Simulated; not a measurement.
**Structures of Sr4ZrPt: which is lowest?**

Plane-wave DFT with scalar-relativistic PAW potentials, cutoff 420 eV, Γ-centred meshes chosen by cell and gap, Gaussian smearing with energies taken to zero width. Every cell was relaxed (cell and atoms) in a run of its own, within the symmetry of its start. Functional: PBE.

Relaxed structures (starts from databases or built by putting these elements on another compound's sites):
A. I4_1/amd, 12 atoms in the computed cell, a = 10.809 Å, c = 10.162 Å; sites (symmetry × multiplicity) Sr .m. × 16, Zr -4m2 × 4, Pt -4m2 × 4; start: built
B. F-43m, 6 atoms in the computed cell, a = 9.559 Å; sites (symmetry × multiplicity) Sr .3m × 16, Zr -43m × 4, Pt -43m × 4; start: built

**Question.** Rank them by energy. Could pressure change the order?

**Answer.**
| structure | group | E − E(lowest) (meV/atom) | V (Å³/atom) | gap on mesh (eV) |
| --- | --- | --- | --- | --- |
| A | I4_1/amd | 0.0 | 49.47 | 0.00 |
| B | F-43m | 532 | 36.39 | 0.00 |

A is lowest, 532 meV/atom under B. B is denser by 13.08 Å³/atom, so pressure favours it: ΔE/ΔV, with ΔE in eV and 1 eV/Å³ = 160.2 GPa, gives about 7 GPa for equal enthalpy if both cells were rigid, a rough figure since the two compress differently. Other structures may lie lower than all of these, and vibrations aren't counted.

Spin-orbit coupling is left out, which matters for the bands of heavy elements.

Of two timed runs behind this (PBE cell relaxation; inputs of 6 to 12 atoms), the shorter took 2.6 min of wall time and the longer 6.7 min, on one thread of Arm Neoverse V1 or Arm Neoverse V2. Launch command: `dft run input.yaml --threads 1 --pin off --max-ram 2560MiB --backend cpu --events-out ev --progress --plain --runs-dir out`. The hosts were shared, and the program was a development build.
